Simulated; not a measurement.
## ⁷³Ge nuclear quadrupole resonance in GePd

Cell: a structure deposited in the COD, its atoms then relaxed with PBE in this cell.

Space group Pnma (No. 62); a = 5.7820, b = 3.4810, c = 6.2590 Å.

| site | Wyckoff | site symmetry | x | y | z |
| --- | --- | --- | --- | --- | --- |
| Ge | 4c | .m. | 0.8171 | 0.7500 | 0.5754 |
| Pd | 4c | .m. | 0.9935 | 0.7500 | 0.1886 |

One atom of each set is listed.

Level of theory: DFT, r2SCAN, plane waves and PAW, scalar-relativistic, 500 eV cutoff, Γ-centred 8×13×8 k-points, Fermi–Dirac smearing 0.05 eV.

⁷³Ge: I = 9/2, Q = -196.0 mb (year-2017 value). Static lattice, zero field.

Task: Predict the zero-field ⁷³Ge lines of each site.

Result: For I = 9/2 and η = 0 the lines are |C_Q|/24 times 1, 2, 3 and 4; η shifts the lowest up most.

```tsv
site	atoms	V_zz (10²¹ V/m²)	C_Q (MHz)	η	line frequencies (MHz)
Ge	4	-6.35	30.1	0.16	1.51, 2.44, 3.74, 5.01
```

The run finds no gap above 0.1 eV (a metal, or nearly one), so the gradients can move by 10 % or more with the k-mesh. Without spin–orbit coupling (the program notes it for Pd) the gradients can shift by some per cent, and by up to a factor of two, as the program warns.

The run took 3.2 min of wall time (3 min of CPU time) and 1.6 GiB at its peak, on 1 thread of Intel Xeon Platinum 8488C (Sapphire Rapids) (x86_64; 16 cores open to the job, memory cap 3.0 GiB, no GPU), a shared host with a load of 0.3 a core.
